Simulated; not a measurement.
Method: DFT PBE, scalar-relativistic, plane waves, PAW. All cells share a 420 eV cutoff and Γ-centred k meshes spaced at most about 0.3 Å⁻¹ (2π included). No spin polarisation.

Temperature and zero-point effects are left out.

Task: Order these relaxed structures of MgZn3O4 by energy, lowest first, with the energy over the lowest of them.
A.

```
CELL_PARAMETERS angstrom
4.31330 0.00000 0.00000
0.00000 4.31330 0.00000
0.00000 0.00000 4.31330
ATOMIC_POSITIONS crystal
Mg 0.00000 0.00000 0.00000
Zn 0.50000 0.00000 0.50000
Zn 0.50000 0.50000 0.00000
Zn 0.00000 0.50000 0.50000
O 0.00000 0.50000 0.00000
O 0.50000 0.50000 0.50000
O 0.00000 0.00000 0.50000
O 0.50000 0.00000 0.00000
```

B.

```
CELL_PARAMETERS angstrom
3.27372 0.00000 0.00000
0.00000 3.27372 0.00000
0.00000 0.00000 9.16625
ATOMIC_POSITIONS crystal
Mg 0.50000 0.50000 0.00000
Zn 0.00000 0.00000 0.75113
Zn 0.00000 0.00000 0.24887
Zn 0.50000 0.50000 0.50000
O 0.50000 0.00000 0.87742
O 0.00000 0.50000 0.12258
O 0.50000 0.00000 0.37457
O 0.00000 0.50000 0.62543
```

Result: B (0 meV/atom), A (85 meV/atom). Forms: B P-4m2; A Pm-3m. Counting O atoms around Mg and Zn (those within 1.25 times the shortest such distance or 1.15 times the sum of covalent radii): B has Mg 4, Zn 4; A has Mg 6, Zn 6. Both come from invented guesses. Shaken at random and relaxed again, B came back.

Cells without such a test can be saddle points. Some types were kept out of the candidates beforehand, so the set may lack a known form.
